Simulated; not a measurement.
# NbP2 (P6/mmm)

Level of theory: DFT PBE, scalar-relativistic, plane waves, PAW.

Cutoff 420 eV; k points 6×6×14 on the computed 6-atom cell (Γ-centred); Gaussian smearing, width 0.10 eV; no spin polarisation.

The structure is relaxed at this level of theory with its symmetry kept, and needn't be the ground state of this composition.

```
CELL_PARAMETERS angstrom
8.28232 0.00000 0.00000
-4.14116 7.17270 0.00000
0.00000 0.00000 2.58604
ATOMIC_POSITIONS crystal
Nb 0.33333 0.66667 0.00000
Nb 0.66667 0.33333 0.00000
P 0.50000 0.00000 0.00000
P 0.00000 0.50000 0.00000
P 0.50000 0.50000 0.00000
P 0.00000 0.00000 0.00000
```

```json
{"Space group": "P6/mmm (No. 191)", "Volume per atom": "25.60 Å³", "Formation energy from the elements' standard states (uncorrected)": "+0.638 eV/atom", "Kohn–Sham band gap": "none (metal)", "Density of states at the Fermi level": "4.3 states/eV per cell", "Orbital (Löwdin) character within 0.5 eV of the Fermi level": "P 3p 50 %, Nb 4d 43 %", "Bader charge by site (e)": "Nb (2 in the cell) 0.93, P (3 in the cell) -0.60, P (1 in the cell) -0.06"}
```

The cell was found from a structure generator's guess, not taken from experiment. Löwdin shares on free-atom orbitals overweight diffuse shells.

Wall-clock times with 6 atoms in the input, where recorded: PBE cell relaxation, 87 s; PBE single point, 87 s. They ran on one thread of AMD EPYC 7B13 (Zen 3). Launch command: `dft run input.yaml --threads 1 --pin off --max-ram 2560MiB --backend cpu --events-out ev --progress --plain --runs-dir out`. This isn't a like-for-like benchmark. The hosts were shared with other jobs. The program was a development build.
